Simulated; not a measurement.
# Structures of YPtBr: which is lowest?

Plane-wave DFT with scalar-relativistic PAW potentials, cutoff 420 eV, Γ-centred meshes chosen by cell and gap, Gaussian smearing with energies taken to zero width. Every cell was relaxed (cell and atoms) in a run of its own, within the symmetry of its start. Functional: PBE.

Relaxed structures (starts from databases or built by putting these elements on another compound's sites):
A. P4/nmm, 6 atoms in the computed cell, a = 4.878 Å, c = 6.681 Å; sites (symmetry × multiplicity) Y -4m2 × 2, Pt 4mm × 2, Br 4mm × 2; start: built
B. P6_3/mmc, 6 atoms in the computed cell, a = 4.752 Å, c = 6.945 Å; sites (symmetry × multiplicity) Y -3m. × 2, Pt -6m2 × 2, Br -6m2 × 2; start: built

**Question.** Rank them by energy. Could pressure change the order?

**Answer.**
| structure | group | E − E(lowest) (meV/atom) | V (Å³/atom) | gap on mesh (eV) |
| --- | --- | --- | --- | --- |
| A | P4/nmm | 0.0 | 26.49 | 1.35 |
| B | P6_3/mmc | 516 | 22.64 | 0.00 |

A is lowest, 516 meV/atom under B. B is denser by 3.86 Å³/atom, so pressure favours it: ΔE/ΔV, with ΔE in eV and 1 eV/Å³ = 160.2 GPa, gives about 21 GPa for equal enthalpy if both cells were rigid; at such pressures compression changes ΔV much, so this is a scale only. Other structures may lie lower than all of these, and vibrations aren't counted.

Spin-orbit coupling is left out, which matters for the bands of heavy elements.

Of two timed runs behind this (PBE cell relaxation; inputs of 6 atoms), the shorter took 27 s of wall time and the longer 48 s, on one thread of Arm Neoverse V2. Launch command: `dft run input.yaml --threads 1 --pin off --max-ram 2560MiB --backend cpu --events-out ev --progress --plain --runs-dir out`. The hosts were shared with other jobs. The program was a development build.
